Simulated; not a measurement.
# SnGeTe2: the band gap up the ladder of functionals

The task here is to estimate one member of a computed series from the others.

Code: an electronic-structure code. PAW datasets, plane waves. These are computed values for a spin-unpolarised cell that may be hypothetical; none is a measurement.

## Starting point

The cell was relaxed beforehand with r2SCAN.

It is monoclinic, Pm (No. 6); a = 4.556 Å, b = 4.327 Å, c = 6.303 Å, β = 93.2° in the conventional setting, 31.02 Å³ an atom. Around Ge lie 3 Te at 2.82–2.84 Å; around Te lie 1 Ge at 2.82 Å and 4 Sn at 3.03–3.27 Å; around Sn lie 6 Te at 3.03–3.28 Å; around Te lie 2 Ge at 2.84 Å and 2 Sn at 3.04–3.28 Å.

Structure file:

Space group Pm (No. 6). a = 4.556 Å, b = 4.327 Å, c = 6.303 Å, α = 90.00°, β = 93.18°, γ = 90.00°
```csv
atom,site,symmetry,x,y,z
Ge,1a,m,0.9705,0.0000,0.0165
Te,1a,m,0.0410,0.0000,0.4643
Sn,1b,m,0.5060,0.5000,0.4970
Te,1b,m,0.5665,0.5000,0.9802
```

Set-up of the first run:

Contents of input.yaml:

```yaml
crystal:
  lattice:
    - [4.5558041087, 0.0, 0.0297182211]
    - [0.0, 4.3273881335, 0.0]
    - [-0.390674143, 0.0, 6.2912821113]
  atoms:
    - { symbol: Ge, position: [0.9705327612, 0.0, 0.0164964462] }
    - { symbol: Te, position: [0.0409555528, 0.0, 0.4642969833] }
    - { symbol: Sn, position: [0.5059830892, 0.5, 0.4969750269] }
    - { symbol: Te, position: [0.5665285969, 0.5, 0.9802315436] }
kpoints:
  mp_grid: { grid: [6, 6, 4] }
  band_path:
    path:
      - [0.0, 0.0, 0.0]
      - [1.535481511183e-34, 0.5, 1.276823882173e-18]
      - [7.137328780201e-19, 0.5, 0.5]
      - [4.376430619209e-19, 4.335117303168e-35, 0.5]
      - [0.0, 0.0, 0.0]
      - [-0.5, -1.770316687042e-18, 0.5]
      - [-0.5, 0.5, 0.5]
      - [1.535481511183e-34, 0.5, 1.276823882173e-18]
      - [-0.5, 0.5, 7.69268092429e-17]
      - [-0.5, -1.770316687042e-18, 7.69268092429e-17]
      - [0.0, 0.0, 0.0]
    npoints: 10
hamiltonian:
  xc: pbe
scf:
  occupations: { method: fermi_dirac, width: 0.02 }
  n_extra_bands: 5
output:
  forces: true
  stress: true
  eigenvalues: true
  write_density: true
  write_potential: true
  elf: true
  volumetric_format: npy
```

Started as:

```sh
$ dft run input.yaml --threads 4 --pin off --max-ram 6451MiB --backend cpu --events-out ev --progress --plain --runs-dir out
```

Among the steps run: Band structure with PBE; r2SCAN; Single point with HSE06; PBE+SOC.

One of the session's tables, all rows but one given; the rest of the session is left out.

```
  level  gap (eV)
    PBE      0.14
 r2SCAN      0.21
  HSE06      0.33
PBE+SOC         ?
```

**Question.** Estimate the row for PBE+SOC.

The run gave: gap (eV): 0.11. In the column «gap (eV)» it is the lowest.

Meshes: PBE 6×6×4, r2SCAN 6×6×4, HSE06 4×4×4, PBE+SOC 6×6×4

PBE+SOC gives the least gap, 0.11 eV, and HSE06 the largest, 0.33 eV. PBE reaches 42 % of the HSE06 value, and r2SCAN 66 %.

Caveats from the session: Warnings in the runs' records: stress exchange threshold loose, stress scf threshold loose.

Run times: 4 timed runs behind this (inputs of 4 atoms) needed 13 s to 2.4 min of wall time each, on 4 threads of Arm Neoverse V1. Of these: PBE band structure, 13 s; r2SCAN single point, 18 s; HSE06 single point, 2.4 min. This isn't a like-for-like benchmark. The hosts were shared with other jobs. The program was a development build.
